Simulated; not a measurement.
The cell below belongs to a search over invented structures; it isn't taken from experiment.

Input and command of a plane-wave DFT calculation:

```yaml
crystal:
  lattice:
    - [4.0354113502, 0.0178652182, 0.0131415268]
    - [-2.0162936159, 2.5800424575, -3.1142778548]
    - [0.0443478741, 5.4899311447, 6.4761215219]
  atoms:
    - { symbol: Si, position: [0.9644647744, 0.8975262055, 0.303846651] }
    - { symbol: Si, position: [0.4460554891, 0.9025807698, 0.8003084294] }
    - { symbol: Si, position: [0.5669825985, 0.1212205755, 0.2025250329] }
    - { symbol: Si, position: [0.0306972537, 0.0943954785, 0.6955596139] }
    - { symbol: O, position: [0.7568881837, 0.5026996821, 0.2582578396] }
    - { symbol: O, position: [0.2525866242, 0.4972003003, 0.749930813] }
    - { symbol: O, position: [0.9828422125, 0.9846238491, 0.4956981834] }
    - { symbol: O, position: [0.4994828639, -0.0002468609, -0.0061265633] }
basis:
  ecutwfc: 420
kpoints:
  mp_grid: { grid: [6, 6, 4] }
hamiltonian:
  xc: pbe
scf:
  occupations: { method: gaussian, width: 0.2 }
  lower_state_search: "off"
output:
  forces: true
  stress: true
  eigenvalues: true
relax:
  adjacent_minimum: "off"
  f_tol: 0.025
  max_steps: 60
  cell: { stress_tol: 0.25 }
```

```bash
dft run input.yaml --threads 1 --pin off --max-ram 2560MiB --backend cpu --events-out ev --progress --plain --runs-dir out
```

Processor: Arm Neoverse V2, 1 thread, on a host shared with other jobs.

Task: How long does it run, and how much memory does it take?

Result: About 3 min, peak memory 0.5 GiB. It solves 28 bands at 76 k points (after reduction by symmetry) with about 2717 plane waves (on the last cell), in 38 SCF iterations over 5 ionic steps.
